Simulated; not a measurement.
**WO3 at a changed volume: Coordination and ¹⁷O quadrupole coupling**

Cell: a COD entry, relaxed with PBE at fixed cell and then changed (volume scaled by 1.04, ions relaxed).

Space group P4/ncc:1 (No. 130); a = 5.3581, c = 7.9661 Å.

```
site  Wyckoff  site symmetry       x       y       z
   W       4c            4..  0.5000  0.0000  0.2824
  O5       8f            ..2  0.2417  0.7583  0.2500
 O13       4c            4..  0.5000  0.0000  0.0028
```

One atom of each set is listed.

The numbers come from a DFT calculation (PBE, plane waves and PAW, scalar-relativistic, 420 eV cutoff, Γ-centred 5×5×3 k-points, Fermi–Dirac smearing 0.02 eV).

Q(¹⁷O) = -25.58 mb.

**Question.** Rank these O sites by |C_Q|, smallest first.
A. O13: 2 W at 1.76–2.23 Å, angle 180°
B. O5: 2 W at 1.91 Å, angle 176°

**Answer.** A (1.14 MHz, η = 0.00), B (3.08 MHz, η = 0.32).

An axis of threefold or higher order runs through O13, so V_zz lies along it and η is zero. At O5 V_zz points along the line of its two bonds (within 12°). Like point charges on the first shell alone (each adding as 1/d³) would give the same order.

Without spin–orbit coupling the gradients at and beside W can be off by some per cent, at some sites by more.

Cost: the run behind this (16 atoms in its input) needed 30 s of wall time on 4 threads of Intel Xeon Platinum 8259CL (Skylake/Cascade Lake), with a peak memory of 0.86 GiB. Launch command: `dft run input.yaml --threads 4 --pin off --max-ram 8192MiB --backend cpu --events-out ev --progress --plain --runs-dir out`. The host was shared, and the program was a development build.
